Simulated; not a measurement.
The calculation used an electronic-structure code, DFT PBE, scalar-relativistic, plane waves, PAW. Settings: cutoff 420 eV, Γ-centred meshes spaced at most about 0.3 Å⁻¹, and about 0.25 Å⁻¹ or finer for metals (2π included), Gaussian smearing. No spin polarisation.

These are static total energies at zero pressure.

Two relaxed structures of Mg2ZnTe3:

A.

```cif
data_structure
_symmetry_space_group_name_H-M 'I4/mmm'
_symmetry_Int_Tables_number 139
_cell_length_a 4.1746
_cell_length_b 4.1746
_cell_length_c 17.8310
_cell_angle_alpha 90.000
_cell_angle_beta 90.000
_cell_angle_gamma 90.000
_cell_volume 310.75
loop_
_atom_site_label
_atom_site_type_symbol
_atom_site_symmetry_multiplicity
_atom_site_Wyckoff_symbol
_atom_site_fract_x
_atom_site_fract_y
_atom_site_fract_z
_atom_site_occupancy
Mg1 Mg 4 e 0.50000 0.50000 0.16660 1
Zn1 Zn 2 a 0.00000 0.00000 0.00000 1
Te1 Te 4 e 0.50000 0.50000 0.33550 1
Te2 Te 2 b 0.50000 0.50000 0.00000 1
```

B.

```cif
data_structure
_symmetry_space_group_name_H-M 'P-3m1'
_symmetry_Int_Tables_number 164
_cell_length_a 4.1730
_cell_length_b 4.1730
_cell_length_c 10.2911
_cell_angle_alpha 90.000
_cell_angle_beta 90.000
_cell_angle_gamma 120.000
_cell_volume 155.20
loop_
_atom_site_label
_atom_site_type_symbol
_atom_site_symmetry_multiplicity
_atom_site_Wyckoff_symbol
_atom_site_fract_x
_atom_site_fract_y
_atom_site_fract_z
_atom_site_occupancy
Mg1 Mg 2 d 0.33333 0.66667 0.66872 1
Zn1 Zn 1 a 0.00000 0.00000 0.00000 1
Te1 Te 2 d 0.66667 0.33333 0.84123 1
Te2 Te 1 b 0.00000 0.00000 0.50000 1
```

Task: Which placement of the atoms is lower in energy, and by how much?

Result: They are level within the accuracy (3 meV/atom apart, with A the lower in these runs). The two share one framework of sites and differ in which element sits where. A has Mg and Zn ordered on rock salt sites, space group I4/mmm (No. 139), 25.9 Å³/atom and no gap on its mesh; B has Mg and Zn ordered on rock salt sites, space group P-3m1 (No. 164), 25.9 Å³/atom and no gap. Counting Te atoms around Mg and Zn (those within 1.25 times the shortest such distance or 1.15 times the sum of covalent radii), A and B both have Mg 6, Zn 6. In A, Mg has 6 Te at 2.95–3.01 Å; Zn is surrounded by 6 Te at 2.93–2.95 Å; Te on a site of symmetry 4mm has 1 Zn at 2.93 Å and 5 Mg at 2.95–3.01 Å; 1 more site not described. In B, around Mg lie 6 Te at 2.97–2.99 Å; Zn is surrounded by 6 Te at 2.91 Å; Te on a site of symmetry 3m has 3 Zn at 2.91 Å and 3 Mg at 2.99 Å; 1 more site not described. Both come from invented guesses. The lowest form computed isn't among them: it has Mg and Zn ordered on wurtzite sites, space group P6_3mc (No. 186), 32.8 Å³/atom and lies 149 meV/atom below the best shown.

The k mesh leaves some 4 meV/atom of noise in the energy of each metallic cell. Spin–orbit coupling, which can matter for Te, is left out. Cells relaxed within their symmetry can be saddle points.
